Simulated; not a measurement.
## Notes on Tl3SbS3

```yaml
crystal:
  lattice:
    - [6.10765, 0.00000, 0.00000]
    - [-1.67017, 5.87486, 0.00000]
    - [-1.67017, -2.21117, 5.44286]
  atoms:
    - { symbol: Tl, position: [0.99570, 0.99570, 0.60880] }
    - { symbol: Tl, position: [0.60880, 0.99570, 0.99570] }
    - { symbol: Tl, position: [0.99570, 0.60880, 0.99570] }
    - { symbol: Sb, position: [0.44580, 0.44580, 0.44580] }
    - { symbol: S, position: [0.43100, 0.43100, 0.06700] }
    - { symbol: S, position: [0.06700, 0.43100, 0.43100] }
    - { symbol: S, position: [0.43100, 0.06700, 0.43100] }
```

Single point with PBE, no spin polarisation. Cutoff 420 eV, PAW datasets, 5×5×5 Γ-centred k mesh, gaussian filling (width 0.0107 eV).

**Band edges.** Within 0.7 eV of the edges, the states project mainly on S p (56 %) and Sb p (16 %) below the gap and on Tl p (70 %) and S p (16 %) above it.
**Stress.** The pressure is 5.9 GPa (compression positive), so with the atoms held at these fractions the cell would first expand; the forces are large, so a full relaxation may end otherwise. The principal stresses 3.8, 7.0, 7.0 GPa differ, so its shape would change too.
**Charges.** Bader charges in e: Tl +0.53, Sb +1.15, S -0.91. In the mean Sb gives up most and S takes most.
**Forces.** The largest is on Sb4: 3.63 eV/Å, components (1.41, 1.87, 2.77). It makes 115° with the line to a nearest neighbour, S5 at 2.27 Å.
**Electronic structure.** The gap is 0.83 eV, indirect (the least direct gap found is 1.34 eV).
**Formation energy.** -0.23 eV an atom against the elements' usual phases (free molecules for gases, crystals otherwise, with no correction for O₂ or N₂), so it is bound against them; other compounds may still compete. Relaxing would lower it.

Origin: a known structure type with other elements, at an estimated volume, so it need not be a known compound. Caveats: no spin-orbit coupling, which can shift this gap by tenths of an eV; atoms or cell far from equilibrium.

Timing: the run behind this (7 atoms in its input) took 60 s of wall time on one thread (processor not recorded). The program was a development build.
